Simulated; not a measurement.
# Re/LiF/Pt under bias

Aim: the current through Re/LiF/Pt at finite bias, with the potential solved under that bias. The lower electrode is Re hcp(0001), the upper one Pt fcc(111); the barrier is LiF rock salt(111) (Li and Li faces). In the first transport cell, after relaxation, the nearest pair of electrode and barrier is Re–Li at 2.67 Å, along the normal, at the lower face and Pt–Li at 2.42 Å, along the normal, at the upper one. All share a net of side 2.77 Å, which strains the lower electrode by +0.0 %, the upper one by -1.3 % and the barrier by -3.8 %, against typed lattice constants near PBE's. The first steps treat the bulk electrodes alone.

Program: an electronic-structure code. Level of theory: PBE DFT, plane waves, PAW files, in the first sound run; inputs show where later runs differ. Results are calculated unless marked as measured.

### Step 1. The structure

The structure is hexagonal, space group P6_3/mmc (No. 194). The conventional cell has a = 2.770 Å, b = 2.770 Å, c = 4.480 Å, α = 90.00°, β = 90.00°, γ = 120.00°. Re has 12 Re at 2.75 to 2.77 Å nearest.

### Step 2. Layer spacing of the electrode, 2 atoms, electrode Re hcp(0001)

The electrode is held to the junction's net and relaxed along the normal; its spacing is used for the ideal lead layers.

Input file input.yaml:

```yaml
crystal:
  lattice:
    - [2.77, 0.0, 0.0]
    - [-1.385, 2.3988903685, 0.0]
    - [0.0, 0.0, 4.48]
  atoms:
    - { symbol: Re, position: [0.0, 0.0, 0.0] }
    - { symbol: Re, position: [0.3333333333, 0.6666666667, 0.5] }
kpoints:
  mp_grid: { grid: [18, 18, 7] }
scf:
  occupations: { method: fermi_dirac, width: 0.1 }
  max_iter: 150
hamiltonian:
  xc: pbe
relax:
  f_tol: 0.01
  max_steps: 40
  cell: { fix: [a, b, angles] }
```

Command:

```sh
> dft run input.yaml --threads 4 --pin off --max-ram 16384MiB --backend cpu --events-out ev --progress --plain --runs-dir out
```

Numbers of over 12 decimals in the logs are rounded to 6 here.

The log of the run:

```text
Engine: dft, aarch64-unknown-linux-gnu
Pseudopotentials: kind: paw
Pseudopotential: Re, paw, valence charge 15, recommended cutoff 420 eV (normal), Re.paw
Functional definition: PBE
  parameter kappa = 0.804
  parameter beta = 0.066725
  exchange = pbe_x(kappa = kappa, mu = beta*pi^2/3)
  correlation = pbe_c(beta = beta)
Crystal: 2 atoms, lattice volume = 29.769 Å³
Basis set: ecut = 420 eV, 579 PW (Γ), exchange–correlation on 40×40×60 points (8 copies of the dense FFT grid, shifted against one another)
Bands: 19, of which v1, the nominal top of the filled ones, is band 15 counted from 1 (14 counted from 0)
Symmetry: 24 space group operations
Space group: P63/mmc (ITA 194), of the structure as read, at distance tolerance 3.1e-5 Å
k-points: 148 of 2268
Non-local potential: Re, projectors of the file, l = 0: 3, l = 1: 2, l = 2: 2, l = 3: 1
PAW form: soft (Blöchl's): semilocal exchange-correlation on the pseudo side does not see the compensation charge
PAW one-centre angular grid: Re, 590 points (default); XC on 64 Gauss nodes
Initial density: superposition of atomic densities (neutral atoms: chi_scale 0, normalization atom), corrected by the library's trained network
Initial wavefunctions: pseudopotential atomic-orbital guess
Functional: x = pbe(κ = 0.804, μ = 0.219515), c = pbe(β = 0.066725)
SCF iter   1: F=—  HF=-21736.176800 eV  |F-HF|=—  |Δ(HF+E_count)|=         —  Δρ=7.70e-3  dr2=5.97e-3  ethr=1.77e-3  ⟨swp⟩=5.1  Hψ=12455  notcnv=0
preconditioner: auto → none  [metal: Δε(μ)=0.006 eV  Ē_g=6.017 eV  σ=0.100 eV  W_gap=0.02  n_scr=8 (ndim 8)  ℏωp=25.5 eV  f_vac=0.000  D(μ)=1.56/eV (n_scr^D=22)  sad-step TF]
SCF iter   2: F=—  HF=-21736.179472 eV  |F-HF|=—  |Δ(HF+E_count)|=   2.67e-3  Δρ=4.61e-3  dr2=2.25e-3  ethr=1.99e-5  ⟨swp⟩=1.5  Hψ=4338  notcnv=0
SCF iter   3: F=—  HF=-21736.180614 eV  |F-HF|=—  |Δ(HF+E_count)|=   1.14e-3  Δρ=2.43e-4  dr2=5.83e-6  ethr=7.51e-6  ⟨swp⟩=2.3  Hψ=3749  notcnv=0
SCF iter   4: F=—  HF=-21736.180648 eV  |F-HF|=—  |Δ(HF+E_count)|=   3.36e-5  Δρ=5.53e-5  dr2=4.75e-7  ethr=1.94e-8  ⟨swp⟩=2.0  Hψ=4720  notcnv=0
iter 5 did not close the SCF: its close was put off for the readings that it lacked (scf_convergence_deferred on its scf_iter line)
SCF iter   5: F=-21736.180648 eV  HF=-21736.180648 eV  |F-HF|=4.71e-9  |Δ(HF+E_count)|=   5.63e-8  Δρ=1.04e-5  dr2=1.74e-8  ethr=1.58e-9  ⟨swp⟩=3.0  Hψ=5244  notcnv=0
SCF iter   6: F=-21736.180648 eV  HF=-21736.180648 eV  |F-HF|=4.37e-11  |Δ(HF+E_count)|=  8.73e-10  Δρ=2.99e-6  dr2=7.65e-10  ethr=5.79e-11  ⟨swp⟩=2.0  Hψ=9247  notcnv=0
SCF 1 converged in 6 iterations: F = -21736.180648 eV  dr2 = 7.65e-10
  greatest PAW one-centre occupation: 1.000 electrons in one spin orbital (limit 2), on the Re atom at site 1 (counted from 0), in its partial waves of l = 0
relax step   1: F+E_penalty+E_count = -21736.18064752 eV  Δ(F+E_penalty+E_count) = +0.000e0 eV  max|allowed force component| = 7.401e-17 eV/Å  Δτ_max = 0.0000 Å  P = +1.750 GPa  Ω = 29.769 Å³  fix = [a, b, alpha, beta, gamma]  reactions: a +2.103, b +2.103 GPa  (6 SCF iters, dr2 threshold 1.00e-7 eV, accepted)
Crystal: 2 atoms, lattice volume = 29.900 Å³
Initial density: handed on by an earlier stage of this run
Initial wavefunctions: those handed on with the density
iter 1 solved again at ethr=2.77e-7 eV; its pass at ethr=3.10e-3 eV (dr2=8.31e-5 eV) is discarded
SCF iter   1: F=—  HF=-21736.180188 eV  |F-HF|=—  |Δ(HF+E_count)|=         —  Δρ=7.93e-4  dr2=1.39e-4  ethr=2.77e-7  ⟨swp⟩=2.8  Hψ=15192  notcnv=0
preconditioner: auto → none  [metal: Δε(μ)=0.018 eV  Ē_g=5.995 eV  σ=0.100 eV  W_gap=0.05  n_scr=8 (ndim 8)  ℏωp=25.4 eV  f_vac=0.000  D(μ)=1.56/eV (n_scr^D=22)]
SCF iter   2: F=—  HF=-21736.180168 eV  |F-HF|=—  |Δ(HF+E_count)|=   2.00e-5  Δρ=2.44e-4  dr2=7.37e-6  ethr=2.77e-7  ⟨swp⟩=2.4  Hψ=4409  notcnv=0
SCF iter   3: F=—  HF=-21736.180167 eV  |F-HF|=—  |Δ(HF+E_count)|=   9.36e-7  Δρ=6.91e-5  dr2=3.75e-7  ethr=2.46e-8  ⟨swp⟩=2.2  Hψ=3453  notcnv=0
iter 4 did not close the SCF: its close was put off for the readings that it lacked (scf_convergence_deferred on its scf_iter line)
SCF iter   4: F=-21736.180167 eV  HF=-21736.180167 eV  |F-HF|=8.62e-10  |Δ(HF+E_count)|=   1.03e-7  Δρ=2.88e-6  dr2=1.74e-9  ethr=1.25e-9  ⟨swp⟩=1.2  Hψ=2913  notcnv=0
iter 5 did not close the SCF: its close was put off for the readings that it lacked (scf_convergence_deferred on its scf_iter line)
SCF iter   5: F=-21736.180167 eV  HF=-21736.180167 eV  |F-HF|=1.82e-11  |Δ(HF+E_count)|=  8.99e-10  Δρ=4.90e-7  dr2=3.30e-11  ethr=5.81e-12  ⟨swp⟩=2.4  Hψ=5041  notcnv=0
SCF iter   6: F=-21736.180167 eV  HF=-21736.180167 eV  |F-HF|=7.28e-12  |Δ(HF+E_count)|=  1.09e-11  Δρ=1.17e-7  dr2=1.07e-12  ethr=1.00e-12  ⟨swp⟩=1.0  Hψ=6216  notcnv=0
SCF 2 converged in 6 iterations: F = -21736.180167 eV  dr2 = 1.07e-12
relax step   2: F+E_penalty+E_count = -21736.18016723 eV  Δ(F+E_penalty+E_count) = +4.803e-4 eV  max|allowed force component| = 8.558e-17 eV/Å  Δτ_max = 0.0000 Å  P = +0.141 GPa  Ω = 29.900 Å³  energy of the carried Pulay correction = -1.372e-4 eV  fix = [a, b, alpha, beta, gamma]  (6 SCF iters, dr2 threshold 2.00e-7 eV, rejected (line search))
Crystal: 2 atoms, lattice volume = 29.816 Å³
iter 1 solved again at ethr=1.08e-7 eV; its pass at ethr=3.10e-3 eV (dr2=3.25e-5 eV) is discarded
SCF iter   1: F=—  HF=-21736.180738 eV  |F-HF|=—  |Δ(HF+E_count)|=         —  Δρ=5.07e-4  dr2=5.68e-5  ethr=1.08e-7  ⟨swp⟩=2.9  Hψ=15073  notcnv=0
preconditioner: auto → none  [metal: Δε(μ)=0.015 eV  Ē_g=6.015 eV  σ=0.100 eV  W_gap=0.04  n_scr=8 (ndim 8)  ℏωp=25.4 eV  f_vac=0.000  D(μ)=1.56/eV (n_scr^D=22)]
SCF iter   2: F=—  HF=-21736.180750 eV  |F-HF|=—  |Δ(HF+E_count)|=   1.25e-5  Δρ=1.58e-4  dr2=3.05e-6  ethr=1.08e-7  ⟨swp⟩=2.4  Hψ=4445  notcnv=0
SCF iter   3: F=—  HF=-21736.180749 eV  |F-HF|=—  |Δ(HF+E_count)|=   7.47e-7  Δρ=4.43e-5  dr2=1.53e-7  ethr=1.02e-8  ⟨swp⟩=2.2  Hψ=3486  notcnv=0
SCF iter   4: F=—  HF=-21736.180749 eV  |F-HF|=—  |Δ(HF+E_count)|=   4.18e-8  Δρ=1.55e-6  dr2=4.47e-10  ethr=5.10e-10  ⟨swp⟩=1.2  Hψ=2877  notcnv=0
iter 5 did not close the SCF: its close was put off for the readings that it lacked (scf_convergence_deferred on its scf_iter line)
SCF iter   5: F=-21736.180749 eV  HF=-21736.180749 eV  |F-HF|=3.64e-12  |Δ(HF+E_count)|=  1.96e-10  Δρ=2.76e-7  dr2=1.01e-11  ethr=1.49e-12  ⟨swp⟩=2.4  Hψ=5033  notcnv=0
SCF iter   6: F=-21736.180749 eV  HF=-21736.180749 eV  |F-HF|=3.64e-12  |Δ(HF+E_count)|=  3.64e-12  Δρ=6.55e-8  dr2=3.70e-13  ethr=1.00e-12  ⟨swp⟩=4.0  Hψ=11780  notcnv=0
SCF 3 converged in 6 iterations: F = -21736.180749 eV  dr2 = 3.70e-13
relax step   3: F+E_penalty+E_count = -21736.18074929 eV  Δ(F+E_penalty+E_count) = -1.018e-4 eV  max|allowed force component| = 1.295e-16 eV/Å  Δτ_max = 0.0000 Å  P = +1.168 GPa  Ω = 29.816 Å³  energy of the carried Pulay correction = -4.921e-5 eV  fix = [a, b, alpha, beta, gamma]  reactions: a +1.757, b +1.757 GPa  (6 SCF iters, accepted)
Initial wavefunctions: pseudopotential atomic-orbital guess (no wavefunctions were taken with the density)
iter 1 solved again at ethr=1.51e-8 eV; its pass at ethr=3.10e-3 eV (dr2=4.53e-6 eV) is discarded
SCF iter   1: F=—  HF=-21736.180770 eV  |F-HF|=—  |Δ(HF+E_count)|=         —  Δρ=8.16e-6  dr2=2.74e-9  ethr=1.51e-8  ⟨swp⟩=3.6  Hψ=20050  notcnv=0
preconditioner: auto → none  [metal: Δε(μ)=0.014 eV  Ē_g=6.015 eV  σ=0.100 eV  W_gap=0.04  n_scr=8 (ndim 8)  ℏωp=25.4 eV  f_vac=0.000  D(μ)=1.56/eV (n_scr^D=22)]
SCF iter   2: F=—  HF=-21736.180802 eV  |F-HF|=—  |Δ(HF+E_count)|=   3.19e-5  Δρ=4.08e-6  dr2=6.10e-10  ethr=9.15e-12  ⟨swp⟩=2.5  Hψ=5199  notcnv=0
SCF iter   3: F=—  HF=-21736.180802 eV  |F-HF|=—  |Δ(HF+E_count)|=  3.13e-10  Δρ=5.70e-7  dr2=3.31e-11  ethr=2.03e-12  ⟨swp⟩=2.0  Hψ=4963  notcnv=0
iter 4 did not close the SCF: its close was put off for the readings that it lacked (scf_convergence_deferred on its scf_iter line)
SCF iter   4: F=-21736.180802 eV  HF=-21736.180802 eV  |F-HF|=7.28e-12  |Δ(HF+E_count)|=  1.09e-11  Δρ=1.37e-7  dr2=1.90e-12  ethr=1.00e-12  ⟨swp⟩=1.0  Hψ=2812  notcnv=0
iter 5 did not close the SCF: its close was put off for the readings that it lacked (scf_convergence_deferred on its scf_iter line)
SCF iter   5: F=-21736.180802 eV  HF=-21736.180802 eV  |F-HF|=1.82e-11  |Δ(HF+E_count)|=  7.28e-12  Δρ=2.47e-8  dr2=6.88e-14  ethr=1.00e-12  ⟨swp⟩=1.0  Hψ=2812  notcnv=0
iter 6 did not close the SCF: its close was put off for the readings that it lacked (scf_convergence_deferred on its scf_iter line)
SCF iter   6: F=-21736.180802 eV  HF=-21736.180802 eV  |F-HF|=7.28e-12  |Δ(HF+E_count)|=  7.28e-12  Δρ=6.82e-9  dr2=6.00e-15  ethr=1.00e-12  ⟨swp⟩=1.0  Hψ=2812  notcnv=0
iter 7 did not close the SCF: its close was put off for the readings that it lacked (scf_convergence_deferred on its scf_iter line)
SCF iter   7: F=-21736.180802 eV  HF=-21736.180802 eV  |F-HF|=3.64e-12  |Δ(HF+E_count)|=  3.64e-12  Δρ=2.58e-9  dr2=8.16e-16  ethr=1.00e-12  ⟨swp⟩=1.0  Hψ=2812  notcnv=0
SCF iter   8: F=-21736.180802 eV  HF=-21736.180802 eV  |F-HF|=2.18e-11  |Δ(HF+E_count)|=  1.46e-11  Δρ=1.73e-10  dr2=8.85e-18  ethr=1.00e-12  ⟨swp⟩=1.7  Hψ=6477  notcnv=0
SCF 4 converged in 8 iterations: F = -21736.180802 eV  dr2 = 8.85e-18
relax step   4: F+E_penalty+E_count = -21736.18080220 eV  Δ(F+E_penalty+E_count) = -5.291e-5 eV  max|allowed force component| = 1.110e-16 eV/Å  Δτ_max = 0.0000 Å  P = +1.168 GPa  Ω = 29.816 Å³  fix = [a, b, alpha, beta, gamma]  reactions: a +1.756, b +1.756 GPa  stress off target by 9.14e-3 GPa on what of the cell is left free  SCF on the basis re-selected at this cell (its energy is not comparable with the rows above)  (8 SCF iters)
basis re-selected at this cell: Δ(F+E_penalty+E_count) = -5.291e-5 eV, ΔP = -0.000 GPa vs the last step (what re-selecting the basis moved, of the pressure what is left beyond the Pulay correction that the steps carried, after the strain that the cell walked since its last selection, with what the two solves' SCF thresholds leave and, on support functions, any second-order correction that the steps lacked; it is no m [...]
SCF converged after 8 iterations
Free energy (F): -21736.180802 eV
Harris-Foulkes:  -21736.180802 eV  (|F-HF|=2.18e-11)
Internal energy: -21736.128209 eV  (E = F + TS)
E sigma→0 (E₀):  -21736.154505 eV
Entropy (-TS):   -0.052594 eV (-26.297 meV/atom)
Fermi energy:    23.631231 eV
--- Per-component energies (eV) ---
  E_band       = -153.310869
  E_kinetic    = 1081.512001
  E_local      = -1536.676083  (includes V_loc(G=0)·N_el)
  E_nonlocal   = 96.840931
  E_hartree    = 549.900726
  E_xc         = -807.844314
  E_vxc        = -608.014526  (∫ρ·V_xc dr)
  E_paw        = -17317.871474  (= ΣΔE_a)
  E_vpaw       = -286.774493  (= ΣTr[D̂ρ^β])
  E_aug_tail   = -0.000152  (compensation charges beyond the density's cutoff)
  E_ewald      = -3801.989844
  E_smearing   = -0.052594  (= −TS)
  E_closure    = 0.000000  (closes the sum)
  Σ components = -21736.180802   (vs F -21736.180802, Δ=0.00e0)
--- Forces (eV/Å), atoms counted from 1 ---
  atom   1  Re    -0.00000000     0.00000000     0.00000000
  atom   2  Re    -0.00000000    -0.00000000     0.00000000
  max |Σ_I F_I| component: 1.85e-17 eV/Å
--- Stress (GPa, compression-positive) ---
        1.756074       0.000000       0.000000
       -0.000000       1.756074       0.000000
        0.000000       0.000000      -0.009140
  P = ⅓ Tr σ = 1.1677 GPa (11.677 kbar)
--- Relaxed structure (3 steps of the walk, 2 accepted, 1 SCFs on fresh bases) ---
  F+E_penalty+E_count = -21736.18080220 eV   max|allowed force component| = 1.110e-16 eV/Å   (the final SCF, on the basis selected at the relaxed cell)
  cell:  # Å, volume = 29.8161 Å³
    - [2.770000, 0, 0.0]
    - [-1.385000, 2.398890, 0.0]
    - [0.0, 0.0, 4.487046]
  atoms:
    - { symbol: Re, position: [9.251858539620023e-18, -5.08852219630634e-17, 0.0] }
    - { symbol: Re, position: [0.333333, 0.666667, 0.500000] }
```

Elapsed: 5 s, on 4 threads of Arm Neoverse V1, shared host; peak memory 0.37 GiB; 17 s of CPU time.

Step by step:

```
step  energy less that of the first step (eV)  largest force component (eV/Å)  pressure (GPa)  volume (Å³)
   1                                   0.0000                          0.0000            1.75        29.77
   2                                   0.0005                          0.0000            0.14        29.90
   3                                  -0.0001                          0.0000            1.17        29.82
  4*                                  -0.0002                          0.0000            1.17        29.82
```

Relaxation steps marked * repeat the geometry before them on a plane-wave basis chosen anew for their cell, so energy and pressure can jump there. Relaxation step 2 was tried and not accepted.

The run keeps the 24 symmetry operations that it works with, so distortions that break them were not tested.

```
conventional cell, symmetrised  before  after  change
                         a (Å)   2.770  2.770  +0.0 %
                         b (Å)   2.770  2.770  +0.0 %
                         c (Å)   4.480  4.487  +0.2 %
              volume (Å³/atom)   14.88  14.91  +0.2 %
```

The relaxed structure:

```
Re
1.0
     2.77000    0.00000    0.00000
    -1.38500    2.39889    0.00000
     0.00000    0.00000    4.48705
Re
2
Direct
  0.00000 0.00000 0.00000
  0.33333 0.66667 0.50000
```

Numbers from this step:

* free energy: -21736.1808 eV
* Fermi energy: 23.63 eV
* pressure: 1.168 GPa

The cell grew by 0.2 % in volume.

(Continued in part 2 of 5.)

[Logs are printed without paths, hosts, clocks, repeated set-up lines and the standing remarks that a program may print on its own settings, such as how far it seeks lower states.]

[Hosts, paths, dates, database ids (printed as entryN), source tags and the programs' standing remarks are cut or masked in the printed files.]
